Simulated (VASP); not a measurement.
Runs of VASP 6.6.1 on LiAlH4. It takes space group P4/mmm (No. 123, tetragonal). Conventional cell: a = 3.322 Å, b = 3.322 Å, c = 5.775 Å, α = 90.00°, β = 90.00°, γ = 90.00°. Around Li (site symmetry 4/mmm) lie 8 H at 2.61 Å. Al (site symmetry 4/mmm) has 6 H at 1.66 to 1.75 Å as nearest neighbours. H (site symmetry 4mm) has 1 Al at 1.75 Å as nearest neighbours. Around H (site symmetry mmm) lie 2 Al at 1.66 Å. The cell was built by a generator and needn't be a form met in nature.

| task | level | cell | cutoff (eV) | smearing | gap on the mesh (eV) | pressure (GPa) | largest force (eV/Å) |
| --- | --- | --- | --- | --- | --- | --- | --- |
| relaxation of cell and atoms | PBE | relaxed | 600 | gaussian 0.05 eV | 2.10 | -0.1 | 0.01 |
| single point | PBE | as given | 520 | fermi-dirac 0.05 eV | (a) | - | 0.01 |
| Born charges and dielectric tensor | PBEsol | volume scaled by 1.25 | 520 | tetrahedron | 1.60 | - | - |
| relaxation of cell and atoms | RPBE | relaxed | 600 | gaussian 0.05 eV | 2.26 | 0.0 | 0.01 |

Alike in all rows: potentials or basis VASP PAW PBE potentials, release 64 (Li_sv, Al, H); no spin polarisation; k mesh 8 × 8 × 5.

Problem. Fill in the values left out.

Solution. (a) 2.04.

Caveats: the cutoff is under 1.25 times the usual one of these potentials, so pressure, stress and relaxed cells hold a basis-set (Pulay) error; an odd mesh through Γ misses points on the zone boundary, where band edges often lie; the PAW data sets were made with another functional, which shifts forces and pressure a little (some runs); the relaxation stopped at its first step, so nothing moved (some runs).

Timing: 4 timed runs behind this (inputs of 6 atoms) took 26 s to 4.5 min of wall time each, on one MPI rank of Intel Xeon Platinum 8488C (Sapphire Rapids). Among them: PBE single point, 26 s; PBE cell relaxation, 32 s; RPBE cell relaxation, 79 s. Launch command: `mpirun -np 1 vasp_std > vasp.out`. The times give a sense of scale, and aren't a controlled comparison. The hosts were shared with other jobs, which can slow a run.
